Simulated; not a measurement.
All numbers below come from DFT PBE, scalar-relativistic, plane waves, PAW. All cells share a 420 eV cutoff and Γ-centred k meshes spaced at most about 0.3 Å⁻¹ (about 0.25 or finer for metals, 2π included). No spin polarisation.

Temperature and zero-point effects are left out.

Compare these two cells of Nb₃H, each relaxed at this level.

1.

Space group Fm-3m (No. 225). a = 6.325 Å, b = 6.325 Å, c = 6.325 Å, α = 90.00°, β = 90.00°, γ = 90.00°
```csv
atom,site,symmetry,x,y,z
Nb,4b,m-3m,0.5000,0.0000,0.0000
Nb,8c,-43m,0.2500,0.7500,0.7500
H,4a,m-3m,0.0000,0.0000,0.0000
```

2.

Space group Pm-3n (No. 223). a = 4.995 Å, b = 4.995 Å, c = 4.995 Å, α = 90.00°, β = 90.00°, γ = 90.00°
```csv
atom,site,symmetry,x,y,z
Nb,6c,-4m.2,0.0000,0.5000,0.2500
H,2a,m-3.,0.0000,0.0000,0.0000
```

Question: Which would you expect to be lower, and how large is the difference?

Answer: Cell 2 is lower, by 73 meV/atom. Cell 1 has the BiF3 (D0_3) type, space group Fm-3m (No. 225), 15.8 Å³/atom and no gap on its mesh; cell 2 has the A15 type, space group Pm-3n (No. 223), 15.6 Å³/atom and no gap. Counting Nb atoms around H (those within 1.25 times the shortest such distance or 1.15 times the sum of covalent radii; a plus sign parts nearer from farther groups; the shortest distance is added where it is long for a bond), cell 1 has H 8+6 and cell 2 has H 12 from 2.8 Å. Even the lower one lies +0.75 eV/atom against the reference forms of the elements (uncorrected), so neither is stable at this level. In cell 1, Nb on a site of symmetry m-3m is surrounded by 8 Nb at 2.74 Å and 6 H at 3.16 Å; Nb on a site of symmetry -43m is surrounded by 4 H at 2.74 Å, 4 Nb at 2.74 Å and 6 Nb at 3.16 Å; around H lie 8 Nb at 2.74 Å and 6 Nb at 3.16 Å. In cell 2, Nb has 2 Nb at 2.50 Å, 4 H at 2.79 Å and 8 Nb at 3.06 Å; H is surrounded by 12 Nb at 2.79 Å. Both come from invented guesses. The lowest form computed isn't among them: it has space group C2/c (No. 15), 14.3 Å³/atom and lies 0.86 eV/atom below the best shown.

With hydrogen, zero-point motion can shift such differences by 10 meV/atom or more. Cells relaxed within their symmetry can be saddle points. Some structure types and database cells were kept out of the candidates from the start, so a known form may be missing.
